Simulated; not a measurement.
Single points with PBE, PAW, spin-restricted, at the geometries given.

Problem. Rank them by pressure, from most stretched to most compressed.
A.
Pb2Se (420 eV, 4×4×3 mesh on the cell that ran, as a rule the primitive one, fermi-dirac 0.0212 eV)
```
Se Pb
1.0
    -2.95595    0.09369    3.16462
     3.05997    0.02010    3.26864
    -0.07359    6.46836    0.11379
Se Pb
1 2
Direct
  0.49892 0.50007 0.00252
  0.00549 0.01267 0.00878
  0.50072 0.50441 0.50166
```
B.
BaGe4 (420 eV, 8×8×8 mesh on the cell that ran, as a rule the primitive one, fermi-dirac 0.1 eV)
Space group I4/mmm (No. 139). a = 4.550 Å, b = 4.550 Å, c = 10.786 Å, α = 90.00°, β = 90.00°, γ = 90.00°
```json
{"atom": "Ge", "site": "4d", "symmetry": "-4m2", "x": "0.5000", "y": "0.0000", "z": "0.7500"}
{"atom": "Ge", "site": "4e", "symmetry": "4mm", "x": "0.5000", "y": "0.5000", "z": "0.8770"}
{"atom": "Ba", "site": "2a", "symmetry": "4/mmm", "x": "0.0000", "y": "0.0000", "z": "0.0000"}
```
C.
LuZn2P2 (420 eV, 10×10×5 mesh on the cell that ran, as a rule the primitive one, fermi-dirac 0.1199 eV)
```
Zn P Lu
1.0
     2.00912    3.47990    0.00000
    -2.00912    3.47990    0.00000
     0.00000    0.00000    6.71599
Zn P Lu
2 2 1
Cartesian
  -0.0002 2.3200 4.2579
  0.0002 4.6397 2.4581
  -0.0002 2.3200 1.7388
  0.0002 4.6397 4.9772
  0.0000 0.0000 0.0000
```

Solution. A (-3.7 GPa), C (-2.6 GPa), B (6.6 GPa).

Origins: BaGe4, a known structure type with other elements, at an estimated volume; LuZn2P2, a known structure type with other elements, at an estimated volume; Pb2Se, a cell with a point defect. Caveats for one or more cells: many states at the Fermi level without spin polarisation, so a magnetic state may lie lower; the k mesh is coarse if the cell is a metal.

Run times: 3 timed runs behind this (inputs of 3 to 5 atoms) took 23 to 49 s of wall time each, on 1 to 2 threads (processor not recorded). The program was a development build.
